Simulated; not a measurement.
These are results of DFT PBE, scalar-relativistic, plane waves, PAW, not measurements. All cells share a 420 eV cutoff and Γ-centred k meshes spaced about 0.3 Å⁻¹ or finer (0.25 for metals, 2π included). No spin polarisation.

All energies are static (0 K, no zero-point motion).

Two forms of MgNb2O5 were relaxed alike.

A.

```xyz
16
Lattice="2.0427 -4.7741 0.0000 2.0427 4.7741 0.0000 0.0000 0.0000 10.2812" Properties=species:S:1:pos:R:3 pbc="T T T"
Mg    2.0427    2.9275    7.7109
Mg    2.0427   -2.9275    2.5703
Nb    2.0427   -3.2943    5.7341
Nb    2.0427   -3.2943    9.6876
Nb    2.0427    3.2943    0.5935
Nb    2.0427    3.2943    4.5470
O     2.0427    4.3016    6.2594
O     2.0427    4.3016    9.1623
O     2.0427    1.6444    9.4581
O     2.0427    1.6444    5.9637
O     2.0427   -4.3016    1.1189
O     2.0427   -4.3016    4.0217
O     2.0427   -1.6444    4.3175
O     2.0427   -1.6444    0.8231
O     2.0427    2.5536    2.5703
O     2.0427   -2.5536    7.7109
```

B.

```xyz
16
Lattice="3.5862 0.0000 0.0000 0.0000 12.1604 0.0000 0.0000 0.0000 4.9009" Properties=species:S:1:pos:R:3 pbc="T T T"
Mg    0.0000    6.0802    4.2800
Mg    1.7931    0.0000    0.6210
Nb    1.7931    4.1787    2.2470
Nb    1.7931    7.9816    2.2470
Nb    0.0000    1.9015    2.6539
Nb    0.0000   10.2589    2.6539
O     1.7931    4.7269    0.5378
O     1.7931    7.4335    0.5378
O     1.7931    6.0802    3.0627
O     0.0000    8.0757    3.1367
O     0.0000    4.0847    3.1367
O     0.0000    1.3533    4.3631
O     0.0000   10.8070    4.3631
O     0.0000    0.0000    1.8382
O     1.7931    1.9955    1.7642
O     1.7931   10.1648    1.7642
```

Question: Which would you expect to be lower, and how large is the difference?

Answer: A is lower, by 159 meV/atom. A has space group Cmcm (No. 63), 12.5 Å³/atom and no gap on its mesh; B has space group Pmmn (No. 59), 13.4 Å³/atom and no gap. Counting O atoms around Mg and Nb (those within 1.25 times the shortest such distance or 1.15 times the sum of covalent radii, 1.27 where that leaves under three; a plus sign parts nearer from farther groups), A has Mg 6, Nb 6 and B has Mg 4+4, Nb 1+4. The denser one is the lower, and pressure would at first widen the difference. Both come from trial cells of a structure search.

The zero gap of Pmmn may come from the functional, which often closes small gaps, or the cell may be a true semimetal. Cells relaxed within their symmetry can be saddle points.

Of two of the runs behind this (PBE cell relaxation; inputs of 16 atoms), the shorter took 4.1 min of wall time and the longer 21 min, on one thread of Intel Xeon Platinum 8259CL (Skylake/Cascade Lake). Launch command: `dft run input.yaml --threads 1 --pin off --max-ram 2560MiB --backend cpu --events-out ev --progress --plain --runs-dir out`. The hosts were shared with other jobs. The program was a development build.
